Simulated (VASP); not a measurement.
# RuN (F-43m) in VASP: notebook

The runs below take RuN through single point, with LDA+U.

Program: VASP 6.6.1. These are calculated values, not measurements. Logs are shortened: lines on timing, memory, paths and dates and some standing lists are left out, and cuts for length are marked.

### Step 1. The crystal as given

It takes space group F-43m (No. 216, cubic). The conventional cell has a = 4.895 Å, b = 4.895 Å, c = 4.895 Å, α = 90.00°, β = 90.00°, γ = 90.00°. Ru (site symmetry -43m) has 4 N at 2.12 Å as nearest neighbours. Around N (site symmetry -43m) lie 4 Ru at 2.12 Å.

The cell comes from a database or a generator and needn't be the stable form of this composition.

### Step 2. Single point, LDA+U, collinear spin, antiferromagnetic start

The input, INCAR:

```
SYSTEM = RuN
PREC = Accurate
ENCUT = 520
EDIFF = 1E-7
ISMEAR = 0
SIGMA = 0.05
LREAL = .False.
LASPH = .True.
NELM = 60
ALGO = Fast
ISIF = 2
LWAVE = .False.
LCHARG = .False.
ISPIN = 2
MAGMOM = 1 -1 0 0
LORBIT = 11
LMAXMIX = 4
LDAU = .True.
LDAUTYPE = 2
LDAUL = 2 -1
LDAUU = 5 0
LDAUJ = 0 0
LDAUPRINT = 1
NBANDS = 31
```

The input, KPOINTS:

```
regular mesh
0
Gamma
  6 6 6
  0 0 0
```

The input, POSCAR:

```
RuN
1.0
    4.8948790000      2.4474395000      2.4474395000
    2.4474395000      4.8948790000      2.4474395000
    2.4474395000      2.4474395000      4.8948790000
Ru N
2 2
Direct
    0.0000000000      0.0000000000      0.0000000000
    0.5000000000      0.5000000000      0.5000000000
    0.1250000000      0.1250000000      0.1250000000
    0.6250000000      0.6250000000      0.6250000000
```

Potentials or basis: VASP PAW LDA potentials, release 64 (Ru_pv, N).

Run with:

```console
cat potpaw_LDA.64/Ru_pv/POTCAR potpaw_LDA.64/N/POTCAR > POTCAR
mpirun -np 1 vasp_std > vasp.out
```

OUTCAR:

```text
SYSTEM = RuN
   PREC = Accurate
   ENCUT = 520
   EDIFF = 1E-7
   ISMEAR = 0
   LREAL = .False.
   LASPH = .True.
   NELM = 60
   ISIF = 2
   ISPIN = 2
   LORBIT = 11

 ion  position               nearest neighbor table
   1  0.000  0.000  0.000-   4 2.12   4 2.12   4 2.12   3 2.12
   2  0.500  0.500  0.500-   3 2.12   3 2.12   3 2.12   4 2.12
   3  0.125  0.125  0.125-   1 2.12   2 2.12   2 2.12   2 2.12
   4  0.625  0.625  0.625-   2 2.12   1 2.12   1 2.12   1 2.12

  LATTYP: Found a trigonal (rhomboedric) cell.
 ALAT       =     5.9949779513
 COS(alpha) =     0.8333333333

  Lattice vectors:

 A1 = (   4.8948790000,   2.4474395000,   2.4474395000)
 A2 = (   2.4474395000,   4.8948790000,   2.4474395000)
 A3 = (   2.4474395000,   2.4474395000,   4.8948790000)

Analysis of symmetry for initial positions (statically):
=====================================================================
 Subroutine PRICEL returns following result:

  LATTYP: Found a face centered cubic cell.
 ALAT       =     4.8948790000
[... 12 lines left out ...]
 Subroutine GETGRP returns: Found  6 space group operations
 (whereof  6 operations were pure point group operations)
 out of a pool of 12 trial point group operations.

The static configuration has the point symmetry C_3v.

Analysis of symmetry for dynamics (positions and initial velocities):
=====================================================================
 Subroutine PRICEL returns following result:

  LATTYP: Found a face centered cubic cell.
 ALAT       =     4.8948790000
[... 12 lines left out ...]
 Subroutine GETGRP returns: Found  6 space group operations
 (whereof  6 operations were pure point group operations)
 out of a pool of 12 trial point group operations.

The dynamic configuration has the point symmetry C_3v.

Analysis of structural, dynamic, and magnetic symmetry:
=====================================================================
 Subroutine PRICEL returns following result:

  LATTYP: Found a face centered cubic cell.
 ALAT       =     4.8948790000
[... 12 lines left out ...]
 Subroutine GETGRP returns: Found  6 space group operations
 (whereof  6 operations were pure point group operations)
 out of a pool of 12 trial point group operations.

The overall configuration has the point symmetry C_3v.

[... 204 lines left out ...]
  o =  0.4336  v =  0.1722 -0.7773 -0.0002  0.6051  0.0009  0.0000  0.0000  0.0000  0.0000  0.0000      0.0000  0.0000  0.0000  0.0000  0.0000  0.0000  0.0000  0.0000  0.0000  0.0000
  o =  0.8459  v =  0.0000  0.0000  0.0000  0.0000  0.0000 -0.0009  0.0004 -1.0000  0.0004  0.0000      0.0000  0.0000  0.0000  0.0000  0.0000  0.0000  0.0000  0.0000  0.0000  0.0000
  o =  0.8459  v =  0.0000  0.0000  0.0000  0.0000  0.0000  0.0000  0.0008  0.0000 -0.0008  1.0000      0.0000  0.0000  0.0000  0.0000  0.0000  0.0000  0.0000  0.0000  0.0000  0.0000
  o =  0.8459  v = -0.0008  0.0004 -1.0000  0.0004  0.0000  0.0000  0.0000  0.0000  0.0000  0.0000      0.0000  0.0000  0.0000  0.0000  0.0000  0.0000  0.0000  0.0000  0.0000  0.0000
  o =  0.8459  v =  0.0000  0.0007  0.0000 -0.0007  1.0000  0.0000  0.0000  0.0000  0.0000  0.0000      0.0000  0.0000  0.0000  0.0000  0.0000  0.0000  0.0000  0.0000  0.0000  0.0000

 number of electron      37.9999998 magnetization       0.0000000

 Free energy of the ion-electron system (eV)
  ---------------------------------------------------
  ext. energy  EPLUGINS =         0.00000000
  ---------------------------------------------------
  free energy    TOTEN  =       -25.83600886 eV

  energy without entropy =      -25.83338226  energy(sigma->0) =      -25.83469556

 E-fermi :   5.8805     XC(G=0): -11.6033

 val. band max:        5.8694084291   @ k =  -0.3333   0.3333   0.1667
 cond. band min:       6.0220015449   @ k =   0.1667   0.1667   0.1667
 fundamental gap:      0.1525931158
 Fermi energy:         5.8804863258

 spin component 1

 k-point     1 :       0.0000    0.0000    0.0000
  band No.  band energies     occupation
      1     -36.5967      1.00000
      2     -36.5112      1.00000
      3     -36.5094      1.00000
      4     -36.5094      1.00000
      5     -36.4963      1.00000
      6     -36.4963      1.00000
[... 1625 lines left out ...]
     30      16.9917      0.00000
     31      18.2751      0.00000

 [... further k-points ...]

------------------------ aborting loop because EDIFF is reached ----------------------------------------

  FORCE on cell =-STRESS in cart. coord.  units (eV):
  Direction    XX          YY          ZZ          XY          YZ          ZX
  --------------------------------------------------------------------------------------
  -------------------------------------------------------------------------------------
  Total      -15.3935583    -15.3935583    -15.3935583     -0.0038643     -0.0038643     -0.0038643
  in kB     -420.5849384   -420.5849384   -420.5849384     -0.1055802     -0.1055802     -0.1055802
  external PRESSURE =    -420.5849384 kB  Pullay stress =       0.0000000 kB

 VOLUME and BASIS-vectors are now :
 -----------------------------------------------------------------------------
  energy-cutoff  :      520.00
  volume of cell :       58.64
      direct lattice vectors                 reciprocal lattice vectors
     4.894879000  2.447439500  2.447439500     0.306442713 -0.102147571 -0.102147571
     2.447439500  4.894879000  2.447439500    -0.102147571  0.306442713 -0.102147571
     2.447439500  2.447439500  4.894879000    -0.102147571 -0.102147571  0.306442713

 POSITION                                       TOTAL-FORCE (eV/Angst)
 -----------------------------------------------------------------------------------
      0.00000      0.00000      0.00000        -0.003053     -0.003053     -0.003053
      4.89488      4.89488      4.89488        -0.003053     -0.003053     -0.003053
      1.22372      1.22372      1.22372         0.003053      0.003053      0.003053
      6.11860      6.11860      6.11860         0.003053      0.003053      0.003053
 -----------------------------------------------------------------------------------
    total drift:                                0.000026      0.000026      0.000026

  FREE ENERGIE OF THE ION-ELECTRON SYSTEM (eV)
  ---------------------------------------------------
  free  energy   TOTEN  =       -25.8360088564 eV

  energy  without entropy=      -25.8333822650  energy(sigma->0) =      -25.83469556

 total charge

# of ion       s       p       d       tot
------------------------------------------
    1        0.285   6.180   5.925  12.390
    2        0.285   6.180   5.925  12.390
    3        1.233   2.266   0.000   3.499
    4        1.233   2.266   0.000   3.499
--------------------------------------------------
tot          3.036  16.893  11.850  31.779

 magnetization (x)

# of ion       s       p       d       tot
------------------------------------------
    1       -0.000  -0.000  -0.000  -0.000
    2        0.000   0.000   0.000   0.000
    3       -0.000  -0.000   0.000  -0.000
    4        0.000   0.000   0.000   0.000
--------------------------------------------------
tot          0.000   0.000   0.000   0.000
```

OSZICAR:

```text
N       E                     dE             d eps       ncg     rms          rms(c)
DAV:   1     0.376197834820E+03    0.37620E+03   -0.21498E+04  3984   0.123E+03
DAV:   2    -0.134456849732E+02   -0.38964E+03   -0.37442E+03  4426   0.376E+02
DAV:   3    -0.282259863654E+02   -0.14780E+02   -0.14574E+02  4640   0.771E+01
[... 12 lines left out ...]
RMM:  16    -0.258359996183E+02   -0.13083E-04   -0.14962E-05  5420   0.217E-02    0.102E-02
RMM:  17    -0.258360076420E+02   -0.80237E-05   -0.96217E-06  4907   0.197E-02    0.540E-03
RMM:  18    -0.258360086166E+02   -0.97468E-06   -0.36504E-06  5303   0.978E-03    0.192E-03
RMM:  19    -0.258360087874E+02   -0.17072E-06   -0.99935E-07  5068   0.393E-03    0.160E-03
RMM:  20    -0.258360088564E+02   -0.69069E-07   -0.73670E-08  3647   0.145E-03
   1 F= -.25836009E+02 E0= -.25834696E+02  d E =-.262659E-02  mag=     0.0000
```

stdout:

```text
POSCAR found type information on POSCAR RuN
 POSCAR found :  2 types and       4 ions
 scaLAPACK will be used
 LDA part: xc-table for (Slater(with rela. corr.)+CA(PZ))
 , standard interpolation
 POSCAR, INCAR and KPOINTS ok, starting setup
 FFT: planning ... GRIDC
 FFT: planning ... GRID_SOFT
 FFT: planning ... GRID
 WAVECAR not read
 entering main loop
WARNING in EDDRMM: call to ZHEGV failed, returncode =   8  4     29
WARNING in EDDRMM: call to ZHEGV failed, returncode =   8  4     29
```

Wall time 5 min (1 thread of Intel Xeon Platinum 8488C (Sapphire Rapids), shared host); peak memory 0.29 GiB.

What came out:

```
Free energy                                           : -25.8360 eV
Pressure                                              : -42.1 GPa
Band gap on the k mesh                                : none (metal or under the smearing width)
Net moment                                            : 0.00 μB per cell
Valence electrons inside the program's atomic spheres : Ru 12.39; N 3.50
```

Levels at points of the mesh, in eV from the Fermi level:
Spin up:
| k point | band 16 | band 17 | band 18 | band 19 | band 20 | band 21 | band 22 | band 23 |
| --- | --- | --- | --- | --- | --- | --- | --- | --- |
| (0.00, 0.00, 0.00) | -2.43 | -1.73 | -1.73 | -0.18 | 1.32 | 2.39 | 2.39 | 3.80 |
| (0.50, 0.00, 0.00) | -1.88 | -1.74 | -1.74 | -0.27 | -0.27 | 1.77 | 1.77 | 1.79 |
| (0.50, 0.50, 0.00) | -1.73 | -1.72 | -1.59 | -0.52 | -0.19 | 0.95 | 0.96 | 2.39 |
| (0.50, 0.50, 0.50) | -2.31 | -2.31 | -2.31 | 1.79 | 1.79 | 3.30 | 3.30 | 3.30 |
Spin down:
```
           k point  band 15  band 16  band 17  band 18  band 19  band 20  band 21  band 22  band 23  band 24
(0.00, 0.00, 0.00)    -2.43    -2.43    -1.73    -1.73    -0.18     1.32     2.39     2.39     3.80     3.80
(0.50, 0.00, 0.00)    -1.88    -1.88    -1.74    -1.74    -0.27    -0.27     1.77     1.77     1.79     1.79
(0.50, 0.50, 0.00)    -1.81    -1.73    -1.72    -1.59    -0.52    -0.19     0.95     0.96     2.39     2.40
(0.50, 0.50, 0.50)    -2.31    -2.31    -2.31    -2.31     1.79     1.79     3.30     3.30     3.30     3.30
```

Eigenvalues of the final occupation matrices:
```
    site  spin  trace               eigenvalues
site 1 d     1   2.99  0.43 0.43 0.43 0.85 0.85
site 1 d     2   2.99  0.43 0.43 0.43 0.85 0.85
site 2 d     1   2.99  0.43 0.43 0.43 0.85 0.85
site 2 d     2   2.99  0.43 0.43 0.43 0.85 0.85
```

Caveat: the pressure on the cell as given is tens of GPa. The state reached can hang on the start; a lower one may exist.

(Part 1 of 2 ends here.)
